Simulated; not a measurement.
Computed results, one entry a study.

## Screened interactions in AgS2 (1T sheet)

The cell holds 3 atoms: 1 Ag and 2 S. Cell: a = 3.612 Å, b = 3.612 Å, c = 29.688 Å, α = 90.0°, β = 90.0°, γ = 120.0°. Vacuum lies along c.

```yaml
method: DFT, PBE, plane waves, PAW (and 1 further level or step)
program: unnamed code
settings_of_one_run: cutoff 420 eV, 6×6×1 k-mesh, smearing width 0.08 eV, default PAW, coordination {"Ag": "octahedral"}, magnetic state non-magnetic by constraint
cost: 2 runs, 7 min in all on 8 threads of Arm Neoverse V2, shared host (the runs of this entry)
notes: This run has no spin polarisation although its electron count is odd. The structure was relaxed with PBE. Limits: no spin-orbit coupling. The bands cross the Fermi level under this constraint, which need not be the crystal’s state: magnetic order, correlation or a lattice distortion may open a gap.
ag_d_anion_p: U 8.35 eV, U′ 7.21 eV, J 0.56 eV, bare V 19.0 eV
method: constrained RPA on non-magnetic PBE, 6×6×1 mesh, static; search for lower states off
```

For Ag d + anion p, screening cuts the on-site interaction from 18.97 eV to 8.35 eV (44 %), while J goes only from 0.73 eV to 0.56 eV: the monopole is screened far more than the multipoles. U − 2J differs from U′ by +0.004 eV, so the Kanamori relation holds well.

[Paths, hosts, dates, memory and timing lines, banners, echoed tables and standing remarks are left out of the program output.]

[Logs are printed without paths, hosts, clocks, repeated set-up lines and the standing remarks that a program may print on its own settings, such as how far it seeks lower states.]

[Runs of the session that timed out or met a known fault of the program may be left out.]

[Hosts, paths, dates, database ids (printed as entryN), source tags and the programs' standing remarks are cut or masked in the printed files.]
